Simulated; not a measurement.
**LaGa: settings compared**

Launch command:

```bash
dft run input.yaml --threads 1 --pin off --max-ram 2560MiB --backend cpu --events-out ev --progress --plain --runs-dir out
```

The input file (plane waves):

```yaml
crystal:
  lattice:
    - [0.0, 4.435577, 0.0]
    - [4.435577, 0.0, 0.0]
    - [2.217789, 2.217789, -11.797603]
  atoms:
    - { symbol: Ga, position: [0.335, 0.335, 0.33] }
    - { symbol: Ga, position: [0.085, 0.585, 0.83] }
    - { symbol: Ga, position: [0.415, 0.915, 0.17] }
    - { symbol: Ga, position: [0.665, 0.665, 0.67] }
    - { symbol: La, position: [0.199, 0.199, 0.602] }
    - { symbol: La, position: [0.949, 0.449, 0.102] }
    - { symbol: La, position: [0.551, 0.051, 0.898] }
    - { symbol: La, position: [0.801, 0.801, 0.398] }
  symmetry: { tolerance: 0.0003 }
kpoints:
  mp_grid: { grid: [4, 4, 4], shift: [0, 0, 0] }
magnetization:
  spin_polarized: false
scf:
  occupations: { method: fermi_dirac, width: 0.1145 }
hamiltonian:
  pseudopotentials: { kind: paw }
  xc: pbe
basis:
  ecutwfc: 420
output:
  forces: true
  stress: true
  eigenvalues: true
relax:
  max_steps: 40
  cell: {}
```

Origin of the cell: a known structure type with other elements, at an estimated volume, so it need not be a known compound.

Output of this run (shortened):

```
SCF iter   1: F=—  HF=-40136.939064 eV  Δρ=2.45e-3  dr2=1.32e-2
SCF iter   2: F=—  HF=-40136.935701 eV  Δρ=1.51e-3  dr2=4.87e-3
SCF iter   3: F=—  HF=-40136.937474 eV  Δρ=6.73e-4  dr2=8.99e-4
SCF iter   4: F=—  HF=-40136.936894 eV  Δρ=2.12e-4  dr2=1.09e-4
SCF iter   5: F=—  HF=-40136.936913 eV  Δρ=7.11e-5  dr2=8.69e-6
SCF iter   6: F=—  HF=-40136.936852 eV  Δρ=2.98e-5  dr2=1.07e-6
SCF iter   7: F=-40136.936852 eV  HF=-40136.936852 eV  Δρ=3.04e-6  dr2=2.56e-8
relax step   1: F+E_penalty+E_count = -40136.936852 eV  Δ(F+E_penalty+E_count) = +0.000e0 eV  max|allowed force component| = 6.294e-1 eV/Å  Δτ_max = 0.0000 Å  P = -1.451 GPa  Ω = 232.110 Å³ […]
relax step   2: F+E_penalty+E_count = -40137.231384 eV  Δ(F+E_penalty+E_count) = -2.945e-1 eV  max|allowed force component| = 2.445e-1 eV/Å  Δτ_max = 0.1020 Å  P = -0.017 GPa  Ω = 225.749 Å³ […]
relax step   3: F+E_penalty+E_count = -40137.250899 eV  Δ(F+E_penalty+E_count) = -1.951e-2 eV  max|allowed force component| = 1.225e-1 eV/Å  Δτ_max = 0.0735 Å  P = -0.287 GPa  Ω = 225.992 Å³ […]
relax step   4: F+E_penalty+E_count = -40137.259168 eV  Δ(F+E_penalty+E_count) = -8.269e-3 eV  max|allowed force component| = 7.104e-3 eV/Å  Δτ_max = 0.0206 Å  P = +0.043 GPa  Ω = 224.524 Å³ […]
relax step   5: F+E_penalty+E_count = -40137.259336 eV  Δ(F+E_penalty+E_count) = -1.678e-4 eV  max|allowed force component| = 1.398e-3 eV/Å  Δτ_max = 0.0017 Å  P = -0.009 GPa  Ω = 224.765 Å³ […]
relax step   6: F+E_penalty+E_count = -40137.258553 eV  Δ(F+E_penalty+E_count) = +7.825e-4 eV  max|allowed force component| = 1.337e-3 eV/Å  Δτ_max = 0.0000 Å  P = -0.008 GPa  Ω = 224.765 Å³  stress off target by 1.51e-2 GPa […]
SCF 6 converged in 6 iterations: F = -40137.258553 eV  dr2 = 2.57e-11
basis re-selected at this cell: Δ(F+E_penalty+E_count) = +7.825e-4 eV, ΔP = +0.001 GPa vs the last step (what re-selecting the basis moved, of the pressure what is left beyond the Pulay corre […]
SCF converged after 6 iterations
Free energy (F): -40137.258553 eV
Harris-Foulkes:  -40137.258553 eV  (|F-HF|=7.28e-12)
Internal energy: -40136.897329 eV  (E = F + TS)
E sigma→0 (E₀):  -40137.077941 eV
Entropy (-TS):   -0.361225 eV (-45.153 meV/atom)
Fermi energy:    10.210170 eV
--- Per-component energies (eV) ---
  E_band       = -293.241131
  E_kinetic    = 1229.772644
  E_local      = -9868.992000  (includes V_loc(G=0)·N_el)
  E_nonlocal   = 2067.424342
  E_hartree    = 4489.377634
  E_xc         = -834.874818
  E_vxc        = -823.236446  (∫ρ·V_xc dr)
  E_paw        = -29607.555465  (= ΣΔE_a)
  E_vpaw       = -1876.964540  (= ΣTr[D̂ρ^β])
  E_aug_tail   = -0.000461  (compensation charges beyond the density's cutoff)
  E_ewald      = -7612.049204
  E_smearing   = -0.361225  (= −TS)
  Σ components = -40137.258553   (vs F -40137.258553, Δ=0.00e0)
--- Forces (eV/Å), atoms counted from 1 ---
  atom   1  Ga    -0.000000    -0.000000     0.001337
  atom   2  Ga    -0.000000    -0.000000     0.001337
  atom   3  Ga     0.000000     0.000000    -0.001337
  atom   4  Ga     0.000000     0.000000    -0.001337
  atom   5  La     0.000000     0.000000    -0.001209
  atom   6  La     0.000000     0.000000    -0.001209
  atom   7  La    -0.000000    -0.000000     0.001209
  atom   8  La    -0.000000    -0.000000     0.001209
  max |Σ_I F_I| component: 1.39e-17 eV/Å
--- Stress (GPa, compression-positive) ---
       -0.015063       0.000000      -0.000000
        0.000000      -0.015063      -0.000000
       -0.000000      -0.000000       0.006401
  P = ⅓ Tr σ = -0.0079 GPa (-0.079 kbar)
--- Relaxed structure (5 steps of the walk, 5 accepted, 1 SCFs on fresh bases) ---
  F+E_penalty+E_count = -40137.258553 eV   max|allowed force component| = 1.337e-3 eV/Å   (the final SCF, on the basis selected at the relaxed cell)
  cell:  # Å, volume = 224.7651 Å³
    - [-9.933e-16, 4.428044, 9.383e-8]
    - [4.428044, -9.933e-16, 9.383e-8]
    - [2.214022, 2.214022, -11.463175]
  atoms:
    - { symbol: Ga, position: [0.340667, 0.340667, 0.318666] }
    - { symbol: Ga, position: [0.090667, 0.590667, 0.818666] }
    - { symbol: Ga, position: [0.409333, 0.909333, 0.181334] }
    - { symbol: Ga, position: [0.659333, 0.659333, 0.681334] }
    - { symbol: La, position: [0.195775, 0.195775, 0.608450] }
    - { symbol: La, position: [0.945775, 0.445775, 0.108450] }
    - { symbol: La, position: [0.554225, 0.054225, 0.891550] }
    - { symbol: La, position: [0.804225, 0.804225, 0.391550] }
```

The same input was run again with these changes:

1. `kpoints.mp_grid.grid` [4, 4, 4] → [6, 6, 6]
2. `scf.n_extra_bands` default → 4
3. `scf.occupations.width` 0.1145 → default; `scf.occupations.method` fermi_dirac → tetrahedron; `basis.ecutwfc` 420 → "500 eV"
4. `basis.ecutwfc` 420 → "400 eV"; `scf.mixing.preconditioner` default → kerker_dos; `crystal.symmetry` { tolerance: 0.0003 } → { detect: false }

```tsv
run	end	SCF iterations	volume (Å³/atom)	max force component (eV/Å)	moment (μB)	ΔE(σ→0) (meV/atom)
base	converged	37	28.10	0.001	–	0
1	converged	37	27.99	0.008	–	-4.90
2	converged	36	28.10	0.002	–	0.00
3	converged	52	28.03	0.004	–	-3.80
4	converged	40	28.09	0.001	–	0.22
```

Energies are compared only where functional, datasets, charge and starting cell are the same.

Caveats of the base run: no spin-orbit coupling, though heavy elements are present; the k mesh is coarse if the cell is a metal; the relaxation held the start's symmetry, so the end may be a saddle point.

Run 3: forces and stress under tetrahedra may miss the slope of the energy.
Run 4: the cutoff lies below the datasets' advice; the displaced walk ended near the symmetry of the start; the program displaced the start to leave a saddle point.

Time of the base run: 2.3 min on 1 thread of Intel(R) Xeon(R) Platinum 8259CL CPU @ 2.50GHz (Skylake/Cascade Lake), on a shared host, peak memory 0.61 GiB, from the program's own first density.
